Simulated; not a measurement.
Input

```yaml
crystal:
  lattice:
    - [3.1729623568, 0.0, 0.0]
    - [-1.5864811784, 2.7478660063, 0.0]
    - [0.0, 0.0, 10.1143195215]
  atoms:
    - { symbol: Sc, position: [0.0, 1.0, 1.0] }
    - { symbol: Sc, position: [0.0, 1.0, 0.5] }
    - { symbol: Sc, position: [0.3333333333, 0.6666666667, 0.25] }
    - { symbol: Sc, position: [0.6666666667, 0.3333333333, 0.75] }
hamiltonian:
  xc: blyp
  pseudopotentials:
    kind: paw
    paw:
      Sc: "pseudopotentials/Sc.paw"
basis:
  ecutwfc: 420
  fft_grid_basis: typed
kpoints:
  mp_grid: { grid: [12, 12, 4], shift: [0, 0, 0] }
magnetization:
  spin_polarized: false
scf:
  occupations: { method: fermi_dirac, width: 0.1 }
  lower_state_search: "off"
output:
  stress: true
```

and its output:

```
Engine: dft, aarch64-unknown-linux-gnu
Pseudopotentials: kind: paw
Pseudopotential: Sc, paw, valence charge 11, recommended cutoff 420 eV (normal) 
Functional definition: BLYP
  parameter beta = 0.0042
  parameter a = 0.04918
  parameter b = 0.132
  parameter c = 0.2533
  parameter d = 0.349
  exchange = b88_x(beta = beta)
  correlation = lyp_c(a = a, b = b, c = c, d = d)
Crystal: 4 atoms, lattice volume = 88.185 Å³
Basis set: ecut = 420 eV, 1737 PW (Γ), exchange–correlation on 48×48×144 points (8 copies of the dense FFT grid, shifted against one another)
Bands: 27, of which v1, the nominal top of the filled ones, is band 22 counted from 1 (21 counted from 0)
Symmetry: 24 space group operations
Space group: P63/mmc (ITA 194), of the structure as read, at distance tolerance 4.5e-5 Å
k-points: 57 of 576
Non-local potential: Sc, projectors of the file, l = 0: 3, l = 1: 2, l = 2: 3, l = 3: 1
PAW form: soft (Blöchl's): semilocal exchange-correlation on the pseudo side does not see the compensation charge
PAW frozen core: Sc, regenerated for the run's functional, and the local potential with it (the file was generated under x = pbe(κ = 0.804, μ = 0.2195149727645171), c = pbe(β = 0.06672455060314922))
PAW one-centre angular grid: Sc, 590 points (default); XC on 64 Gauss nodes
Initial density: superposition of atomic densities (neutral atoms: chi_scale 0, normalization atom), corrected by the library's trained network
Initial wavefunctions: pseudopotential atomic-orbital guess
Functional: x = b88, c = lyp
SCF iter   1: F=—  HF=-8566.922166 eV  |F-HF|=—  |Δ(HF+E_count)|=         —  Δρ=8.61e-3  dr2=9.11e-2  ethr=1.77e-3  ⟨swp⟩=3.9  Hψ=12133  notcnv=0
automatic band count: the SCF goes on with 32 bands, as 27 were too few: the levels above may hold too much charge
SCF iter   2: F=—  HF=-8566.908400 eV  |F-HF|=—  |Δ(HF+E_count)|=   1.38e-2  Δρ=4.52e-3  dr2=2.49e-2  ethr=2.07e-4  ⟨swp⟩=2.3  Hψ=2918  notcnv=0
SCF iter   3: F=—  HF=-8566.905865 eV  |F-HF|=—  |Δ(HF+E_count)|=   2.53e-3  Δρ=9.40e-4  dr2=7.32e-4  ethr=5.65e-5  ⟨swp⟩=2.6  Hψ=3086  notcnv=0
SCF iter   4: F=—  HF=-8566.906249 eV  |F-HF|=—  |Δ(HF+E_count)|=   3.84e-4  Δρ=1.28e-4  dr2=9.86e-6  ethr=1.66e-6  ⟨swp⟩=2.5  Hψ=2796  notcnv=0
SCF iter   5: F=—  HF=-8566.906269 eV  |F-HF|=—  |Δ(HF+E_count)|=   1.99e-5  Δρ=2.69e-5  dr2=5.14e-7  ethr=2.24e-8  ⟨swp⟩=2.0  Hψ=2219  notcnv=0
SCF iter   6: F=-8566.906270 eV  HF=-8566.906269 eV  |F-HF|=2.56e-8  |Δ(HF+E_count)|=   8.09e-7  Δρ=5.93e-6  dr2=3.03e-8  ethr=2.27e-10  ⟨swp⟩=4.0  Hψ=5027  notcnv=0
SCF 1 converged in 6 iterations: F = -8566.906270 eV  dr2 = 3.03e-8
SCF converged after 6 iterations
Free energy (F): -8566.906270 eV
Harris-Foulkes:  -8566.906269 eV  (|F-HF|=2.56e-8)
Internal energy: -8566.692261 eV  (E = F + TS)
E sigma→0 (E₀):  -8566.799265 eV
Entropy (-TS):   -0.214009 eV (-53.502 meV/atom)
Fermi energy:    11.075773 eV
--- Per-component energies (eV) ---
  E_band       = -587.156800
  E_kinetic    = 1051.225832
  E_local      = -3199.365543  (includes V_loc(G=0)·N_el)
  E_nonlocal   = 339.464527
  E_hartree    = 1098.626720
  E_xc         = -411.669146
  E_vxc        = -509.457055  (∫ρ·V_xc dr)
  E_paw        = -3855.972449  (= ΣΔE_a)
  E_vpaw       = -466.281902  (= ΣTr[D̂ρ^β])
  E_aug_tail   = 0.000040  (compensation charges beyond the density's cutoff)
  E_ewald      = -3589.072384
  E_core_change = 0.070143  (= ΣΔE_core)
  E_smearing   = -0.214009  (= −TS)
  E_closure    = 0.000000  (closes the sum)
  Σ components = -8566.906270   (vs F -8566.906270, Δ=0.00e0)
--- Stress (GPa, compression-positive) ---
        7.709034      -0.000000      -0.000000
       -0.000000       7.709034       0.000000
       -0.000000       0.000000       7.957146
  P = ⅓ Tr σ = 7.7917 GPa (77.917 kbar)
```

Time and hardware: the BLYP equation of state behind this (4 atoms in its input) took 4.7 s (wall time) on 2 threads of Arm Neoverse V1. The host was shared, so the time is rough. The program was a development build.
